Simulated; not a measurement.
Ta started on a Si site next to H started in the widest void in α-quartz SiO2, 73 atoms, charge 0

The calculation used DFT, PBEsol, PAW, plane waves.

Command:

```sh
dft run in.yaml --threads 7 --pin off --max-ram 26600MiB --runs-dir r --events-out ev --progress --plain
```

The input less its lattice and atoms:

```yaml
crystal:
  symmetry: { detect: false }
kpoints:
  mp_grid: { grid: [1, 1, 1], shift: [0.25, 0.25, 0.25] }
hamiltonian:
  xc: pbesol
scf:
  occupations: { method: fermi_dirac, width: 0.01 }
relax:
  f_tol: 0.03
  max_steps: 80
  escape_saddle: false
  adjacent_minimum: "off"
output:
  forces: true
  eigenvalues: true
  populations: true
```

Start:

```
Si Ta O H
1.0
     9.90164    0.00000    0.00000
    -4.95082    8.57507    0.00000
     0.00000    0.00000   10.88588
Si Ta O H
23 1 48 1
Direct
  0.23206 0.99581 0.16798
  0.23147 0.00214 0.66538
  0.23193 0.49994 0.16796
  0.23485 0.49536 0.66502
  0.73477 0.00110 0.16544
  0.73467 0.00110 0.66975
  0.73636 0.49815 0.16814
  0.73320 0.49768 0.66182
  0.99874 0.23679 0.33609
  0.99974 0.23245 0.83351
  0.99984 0.73402 0.32982
  0.00010 0.73480 0.83101
  0.49954 0.23661 0.33530
  0.49797 0.23432 0.83313
  0.50140 0.73488 0.33555
  0.49757 0.73474 0.83172
  0.26695 0.26492 0.99918
  0.26207 0.76242 0.00038
  0.26248 0.76233 0.50295
  0.76361 0.26097 0.00048
  0.76056 0.26258 0.49829
  0.76332 0.76494 0.99701
  0.76704 0.76272 0.50173
  0.26789 0.26914 0.50017
  0.20359 0.13282 0.10908
  0.20504 0.13349 0.60383
  0.20397 0.63466 0.10557
  0.20432 0.63049 0.60782
  0.70819 0.13327 0.10896
  0.70595 0.13341 0.60652
  0.70580 0.63149 0.10766
  0.71259 0.63794 0.60761
  0.36678 0.07250 0.26827
  0.36569 0.07239 0.77190
  0.36688 0.57501 0.27202
  0.37119 0.57819 0.77200
  0.86801 0.07342 0.27332
  0.86210 0.07186 0.77404
  0.87069 0.57440 0.27535
  0.86768 0.57421 0.77183
  0.42310 0.29009 0.43960
  0.42323 0.29279 0.94031
  0.43017 0.79605 0.44172
  0.42873 0.79476 0.93816
  0.92618 0.29440 0.43999
  0.92810 0.29507 0.94223
  0.92747 0.79434 0.44316
  0.92761 0.79208 0.93720
  0.13115 0.20486 0.39099
  0.13803 0.20429 0.89046
  0.13243 0.70366 0.39260
  0.13143 0.70683 0.89369
  0.63304 0.20780 0.39325
  0.62861 0.20375 0.89322
  0.62765 0.70355 0.39443
  0.63487 0.70680 0.89178
  0.07507 0.36922 0.22449
  0.07022 0.36421 0.72680
  0.06612 0.86308 0.22590
  0.07110 0.86391 0.72342
  0.57192 0.36559 0.22600
  0.57186 0.37019 0.72803
  0.57609 0.86860 0.22841
  0.57427 0.86886 0.72723
  0.29685 0.42925 0.06199
  0.29665 0.42875 0.56033
  0.29792 0.92665 0.06082
  0.29321 0.92590 0.55765
  0.79489 0.42731 0.06090
  0.79205 0.42607 0.55896
  0.79297 0.92999 0.06058
  0.79025 0.92614 0.55954
  0.15033 0.53831 0.39723
```

Steps:

| step | energy less the first (eV) | largest force component (eV/Å) |
| --- | --- | --- |
| start | 0.000 | 15.991 |
| 1 | -7.031 | 2.645 |
| 2 | -8.734 | 1.532 |
| 3 | -9.535 | 0.834 |
| 4 | -9.745 | 0.836 |
| 5 | -10.264 | 1.024 |
| 6 | -10.795 | 1.262 |
| 7 | -11.298 | 1.245 |
| 8 | -11.723 | 0.583 |
| 9 | -11.931 | 0.514 |
| 10 | -11.991 | 0.369 |
| 11 | -12.052 | 0.381 |
| 12 | -12.060 | 0.275 |
| 13 | -12.064 | 0.177 |
| 14 | -12.069 | 0.035 |
| 15 | -12.069 | 0.019 |

End:

```
Si Ta O H
1.0
     9.90164    0.00000    0.00000
    -4.95082    8.57507    0.00000
     0.00000    0.00000   10.88588
Si Ta O H
23 1 48 1
Direct
  0.22784 0.00525 0.16947
  0.23121 0.99713 0.66817
  0.23272 0.50017 0.16546
  0.24271 0.51550 0.68222
  0.72807 0.99956 0.15932
  0.72913 0.99646 0.66694
  0.74463 0.50248 0.15806
  0.73600 0.49591 0.66410
  0.99546 0.22736 0.32765
  0.00115 0.23523 0.82705
  0.99693 0.73583 0.33304
  0.99789 0.73100 0.83286
  0.50851 0.24005 0.32119
  0.49795 0.23538 0.83147
  0.49774 0.73698 0.32964
  0.49545 0.74785 0.84681
  0.26365 0.26773 0.99720
  0.26596 0.77329 0.00504
  0.26465 0.76774 0.49861
  0.76858 0.26922 0.99406
  0.76032 0.25761 0.49796
  0.76077 0.76397 0.99745
  0.75919 0.76083 0.49914
  0.27171 0.29390 0.49632
  0.20185 0.13819 0.10604
  0.19728 0.13009 0.61273
  0.20719 0.63698 0.10840
  0.21093 0.63733 0.60613
  0.70483 0.13725 0.10106
  0.69759 0.12759 0.60637
  0.70935 0.63454 0.10548
  0.70656 0.62893 0.60506
  0.35902 0.07866 0.27722
  0.36281 0.07132 0.77515
  0.36570 0.57198 0.27204
  0.33690 0.59204 0.80791
  0.85658 0.07001 0.26645
  0.86602 0.07268 0.76955
  0.86710 0.57252 0.27135
  0.86684 0.56733 0.77244
  0.45394 0.33109 0.41726
  0.42619 0.29598 0.93811
  0.42558 0.79768 0.43577
  0.43948 0.82259 0.95445
  0.91739 0.27705 0.43748
  0.92862 0.29390 0.93387
  0.92164 0.79134 0.43970
  0.92034 0.79121 0.93456
  0.11757 0.17314 0.37519
  0.13460 0.20777 0.88811
  0.13112 0.70873 0.39317
  0.13547 0.71204 0.89638
  0.62884 0.20153 0.39065
  0.63419 0.21064 0.88976
  0.62893 0.70609 0.39118
  0.62214 0.70281 0.89626
  0.07096 0.36512 0.22458
  0.07481 0.36484 0.71780
  0.06656 0.86907 0.22731
  0.06978 0.85906 0.72364
  0.58294 0.35515 0.20519
  0.57169 0.36242 0.72134
  0.56669 0.86481 0.21974
  0.56828 0.86616 0.73104
  0.29189 0.42956 0.05700
  0.35247 0.46053 0.61232
  0.28682 0.93199 0.06412
  0.29316 0.93029 0.55857
  0.81039 0.43804 0.04990
  0.79370 0.42203 0.55683
  0.78895 0.92738 0.05330
  0.78427 0.92041 0.56050
  0.18600 0.40823 0.45696
```

The calculation finished and met its thresholds.

Time: 2.2 min of wall time on 7 threads of a Neoverse-V2 processor, on a host shared with other runs; peak host memory 1.9 GiB.

Task: How much energy did the relaxation gain, and which atom moved most?

Result: 12.07 eV in 15 steps, from a start with small random displacements (neighbours that lie too close to an added atom are first pushed off); atom 73 (H) moved 1.63 Å, the median atom 0.07 Å (drift of the whole cell removed).

The one k point has no symmetry partners, which can distort the end along one axis.
